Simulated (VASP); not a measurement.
Set up this calculation in VASP 6.6.1, as the native input.

* Task: single point
* Functional: PBEsol
* Potentials or basis: VASP PAW PBE potentials, release 64 (Na_pv, Er, S)
* Cutoff: 520 eV
* k mesh: 6 × 6 × 6
* Occupations: gaussian, width 0.05 eV
* Spin: collinear spin, typed start
* Starting moments: [0.0, 3.0, 0.0, 0.0] μB
* Hubbard terms: Er f U = 3.0 eV, J = 0.9 eV
* Dipole correction: no
* LDAUTYPE: 1
* Hund's J: 0.9
* Further INCAR settings: ALGO = Normal; EDIFF = 1e-07; NBANDS = 32

The structure of NaErS2 lies in POSCAR:

```
NaErS2
1.0
    1.9234364800      1.1104965700      6.9828084200
   -1.9234364800      1.1104965700      6.9828084200
    0.0000000000     -2.2209931400      6.9828084200
Na Er S
1 1 2
Direct
    0.5000000000      0.5000000000      0.5000000000
    0.0000000000      0.0000000000      0.0000000000
    0.2667000000      0.2667000000      0.2667000000
    0.7333000000      0.7333000000      0.7333000000
```

The cell was built by a generator and isn't the measured one.

These files were run (other wordings do the same):

INCAR

```
ALGO = Normal ; EDIFF = 1E-7
ENCUT = 520 ; GGA = PS
ISIF = 2 ; ISMEAR = 0
ISPIN = 2 ; LASPH = T
LCHARG = T ; LDAU = T
LDAUJ = 0 0.9 0 ; LDAUL = -1 3 -1
LDAUPRINT = 1 ; LDAUTYPE = 1
LDAUU = 0 3 0 ; LELF = T
LMAXMIX = 6 ; LORBIT = 11
LREAL = F ; LVHAR = T
LWAVE = F ; MAGMOM = 0 3 0 0
NBANDS = 32 ; NELM = 150
PREC = Accurate ; SIGMA = 0.05
```

KPOINTS

```
k-points
0
Gamma
  6 6 6
```

Potentials or basis: VASP PAW PBE potentials, release 64 (Na_pv, Er, S).

Launch:

```bash
$ cat potpaw_PBE.64/Na_pv/POTCAR potpaw_PBE.64/Er/POTCAR potpaw_PBE.64/S/POTCAR > POTCAR
$ mpirun -np 1 vasp_std > vasp.out
```

It gave:

```yaml
Pressure: 3.1 GPa
Largest_force: 1.251 eV/Å
Band_gap_on_the_k_mesh: 1.14 eV, indirect (least direct gap 1.22 eV)
Net_moment: 3.00 μB per cell
Site_moments: Na +0.00; Er +2.93; S +0.01 μB
Valence_electrons_inside_the_program's_atomic_spheres: Na 6.01; Er 19.49; S 3.79
```

Caveat: the magnetic or orbital state may not be the lowest; the PAW data sets were made with another functional, which shifts forces and pressure a little; spin-orbit coupling is left out, which moves the levels of the heavy elements.

Run time: 54 min on 1 thread of AMD EPYC 9R45 96-Core Processor (Zen 5) (shared host), peak memory 0.59 GiB.
